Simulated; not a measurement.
**ThMg2 in the MgCu2-type structure**

Method: PBE with spin–orbit coupling; two-component spinors; PAW, 420 eV, 6×6×6 k-mesh, Gaussian smearing of 0.05 eV; PAW files: the program's generated set soft_2.

```cif
data_structure
_symmetry_space_group_name_H-M 'Fd-3m:1'
_symmetry_Int_Tables_number 227
_cell_length_a 8.5579
_cell_length_b 8.5579
_cell_length_c 8.5579
_cell_angle_alpha 90.000
_cell_angle_beta 90.000
_cell_angle_gamma 90.000
_cell_volume 626.76
loop_
_atom_site_label
_atom_site_type_symbol
_atom_site_symmetry_multiplicity
_atom_site_Wyckoff_symbol
_atom_site_fract_x
_atom_site_fract_y
_atom_site_fract_z
_atom_site_occupancy
Th1 Th 8 a 0.25000 0.25000 0.25000 1
Mg1 Mg 16 d 0.12500 0.62500 0.12500 1
```

The start was a prototype's sites filled with these elements; the Crystallography Open Database holds the compound in this structure.

The pressure at this geometry is 0.0 GPa.

Question: Which orbitals carry the states at the Fermi level, and how many states are there?

Answer: Within 0.1 eV of it: Th 6d 74 %, Th 5f 14 % (shares among the projected shells). The density of states at the Fermi level is about 5.9 states/eV per cell, averaged over 0.3 eV.

Density of states (tetrahedra, averaged over 0.3 eV; states/eV per cell of 6 atoms; energy in eV from the Fermi level; projections on Löwdin-orthogonalised atomic orbitals, summed over sites):

| E | total | Th 6d | Mg 3s | Th 7s | Th 5f j=5/2 | Th 5f j=7/2 |
| --- | --- | --- | --- | --- | --- | --- |
| -6.40 | 0.0 | 0.0 | 0.0 | 0.0 | 0.0 | 0.0 |
| -6.10 | 0.1 | 0.0 | 0.0 | 0.0 | 0.0 | 0.0 |
| -5.80 | 0.4 | 0.0 | 0.2 | 0.1 | 0.0 | 0.0 |
| -5.50 | 0.6 | 0.0 | 0.4 | 0.2 | 0.0 | 0.0 |
| -5.20 | 0.8 | 0.0 | 0.5 | 0.2 | 0.0 | 0.0 |
| -4.90 | 1.1 | 0.1 | 0.7 | 0.2 | 0.0 | 0.0 |
| -4.60 | 2.0 | 0.2 | 1.4 | 0.3 | 0.0 | 0.0 |
| -4.30 | 1.7 | 0.3 | 1.2 | 0.1 | 0.0 | 0.0 |
| -4.00 | 1.2 | 0.3 | 0.7 | 0.1 | 0.0 | 0.0 |
| -3.70 | 3.0 | 0.8 | 1.7 | 0.3 | 0.0 | 0.0 |
| -3.40 | 1.1 | 0.3 | 0.6 | 0.1 | 0.0 | 0.0 |
| -3.10 | 0.8 | 0.2 | 0.4 | 0.1 | 0.0 | 0.0 |
| -2.80 | 3.1 | 0.9 | 0.9 | 1.2 | 0.0 | 0.0 |
| -2.50 | 2.6 | 1.0 | 0.7 | 0.7 | 0.0 | 0.0 |
| -2.20 | 1.9 | 0.9 | 0.5 | 0.4 | 0.0 | 0.0 |
| -1.90 | 5.1 | 2.7 | 1.4 | 0.6 | 0.1 | 0.1 |
| -1.60 | 1.6 | 0.8 | 0.4 | 0.2 | 0.0 | 0.0 |
| -1.30 | 5.3 | 2.8 | 0.7 | 1.1 | 0.1 | 0.1 |
| -1.00 | 3.1 | 1.8 | 0.4 | 0.4 | 0.1 | 0.1 |
| -0.70 | 6.9 | 4.7 | 0.5 | 0.1 | 0.2 | 0.3 |
| -0.40 | 5.8 | 3.7 | 0.3 | 0.3 | 0.3 | 0.3 |
| -0.10 | 6.7 | 4.2 | 0.4 | 0.2 | 0.4 | 0.4 |
| 0.20 | 6.0 | 3.6 | 0.6 | 0.1 | 0.2 | 0.4 |
| 0.50 | 6.3 | 3.5 | 0.4 | 0.1 | 0.5 | 0.5 |
| 0.80 | 5.6 | 1.9 | 0.3 | 0.1 | 1.6 | 0.9 |
| 1.10 | 10.7 | 1.6 | 0.2 | 0.2 | 5.2 | 2.4 |

Wall time of the runs with 6 atoms in the input: PBE single point, 25 s; PBE single point with spin-orbit coupling, 30 s. They ran on 4 threads of Arm Neoverse N1. Launch command: `dft run input.yaml --threads 4 --pin off --max-ram 8192MiB --backend cpu --events-out ev --progress --plain --runs-dir out`. The times give a sense of scale, and aren't a controlled comparison. The hosts were shared, and the program was a development build.
